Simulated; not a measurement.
# OsO2 (Fm-3m): G0W0 and the treatment of frequencies and band sums

```
Os O
1.0
     0.00000    2.42500    2.42500
     2.42500    0.00000    2.42500
     2.42500    2.42500    0.00000
Os O
1 2
Direct
  0.00000 0.00000 0.00000
  0.25000 0.25000 0.25000
  0.75000 0.75000 0.75000
```

Held fixed:

```
orbitals            : PBE
datasets            : soft PAW set, first generation
k mesh              : 4×4×4
response cutoff     : 200 eV
wave cutoff         : 420 eV
spin-orbit coupling : off
```

The gap is read from k = (0.25, -0.5, -0.25) to k = (0, 0, -0.5), linearised, between the Kohn-Sham band edges among the points solved. ε∞ is the electronic dielectric constant on this mesh. Runs with cut sums weigh the q → 0 term analytically. The completed-sum build treats it its own way, which on a coarse mesh shifts the gap as well.

```csv
treatment,KS gap (eV),G0W0 gap (eV),ε∞
"contour deformation, sums cut at 184 empty bands",0.98,1.88,14.3
"plasmon pole fitted at 31.09i eV, sums cut at 184 empty bands",0.98,1.90,14.3
"contour deformation, 75 empty bands and completed sums (trial build, its own q → 0 term)",0.98,?,?
```

(1) Fill in the row for contour deformation, 75 empty bands and completed sums (trial build, its own q → 0 term).

Results:

(1) G0W0 gap 1.89 eV, ε∞ 14.1.

Soft PAW datasets can miss an all-electron G0W0 gap by more than 5 %. The cell is a model at fixed atoms and needn't be the relaxed known crystal. Open d or f shells are treated without spin polarisation, so the state needn't be the lowest. Points k are given in fractions of the reciprocal vectors. The mesh is coarse, so these are values at the stated settings, not converged ones. Band sums or response are cut, so the gap isn't at its basis limit. The gap is read on the mesh, and the crystal's band edges can lie off it. Meshes this coarse can overestimate the dielectric constant by a tenth and more.
